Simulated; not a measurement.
Energy, volume and coordination in Si₃Br

Level of theory: DFT PBE, scalar-relativistic, plane waves, PAW. Settings: cutoff 420 eV, Γ-centred meshes spaced at most about 0.3 Å⁻¹, and about 0.25 Å⁻¹ or finer for metals (2π included), Gaussian smearing. No spin polarisation.

These are static total energies at zero pressure. Rows are sorted by volume; energies count from the lowest form computed. Coordination counts Si atoms around Br (those within 1.25 times the shortest such distance or 1.15 times the sum of covalent radii; a plus sign parts nearer from farther groups; the shortest distance is added where it is long for a bond). The table shows 7 of 11 forms computed.

| row | form | source | atoms | coordination | V (Å³/atom) | gap on mesh (eV) | ΔE (meV/atom) |
| --- | --- | --- | --- | --- | --- | --- | --- |
| 1 | P-6m2 | invented | 4 | Br 6+2 from 3.1 Å | 20.1 | 0 | 598 |
| 2 | P4/mmm | invented | 4 | Br 8+2 from 3.6 Å | 20.5 | 0 | 754 |
| 3 | Pmmn | invented | 8 | Br 2 | 24.7 | 0 | 693 |
| 4 | Pmna | invented | 16 | Br 1 | 24.9 | 1.03 | 52 |
| 5 | P-3m1 | invented | 8 | Br 1 | 25.0 | 0.69 | 11 |
| 6 | R-3m | invented | 8 | Br 1 | 25.0 | 0.90 | 0 |
| 7 | Aem2 | invented | 8 | Br 1 | 32.4 | 0 | ? |

The cell of row 7:

```xyz
8
Lattice="3.8484 0.0000 0.0000 0.0000 5.4297 6.2045 0.0000 -5.4297 6.2045" Properties=species:S:1:pos:R:3 pbc="T T T"
Si    0.9744   -0.6029    1.4789
Si    2.8740    0.6029    1.4789
Si    0.9744    0.6029    7.6834
Si    2.8740   -0.6029    7.6834
Si    2.5201   -2.7148    6.7611
Si    1.3283    2.7148    6.7611
Br    0.0518   -2.7148    4.8952
Br    3.7966    2.7148    4.8952
```

Question: Estimate the missing energy, and say where the row ranks.

Answer: 0.67 eV/atom, which puts it above row 1 and below row 3. Counting Si atoms around Br, row 7 and the lowest form (row 6) both have Br 1. Row 7 and the lowest form (row 6) both hold Si–Si nets.

An observed structure of this formula, if there is one, may be missing.

The k mesh leaves some 4 meV/atom of noise in the energy of each metallic cell. No dispersion correction is applied, so the spacing and binding between layers, chains or molecules are poorly described (R-3m, P-3m1, Pmna, Aem2, Pmmn and others), and this can change margins and order among such cells. Kohn–Sham gaps at this level usually fall short of measured ones. In P-6m2, P4/mmm an odd number of electrons in the primitive cell allows no gap without spin; a larger cell or a magnetic state could open one. Cells relaxed within their symmetry can be saddle points. Some structure types and database cells were kept out of the candidates from the start, so a known form may be missing.
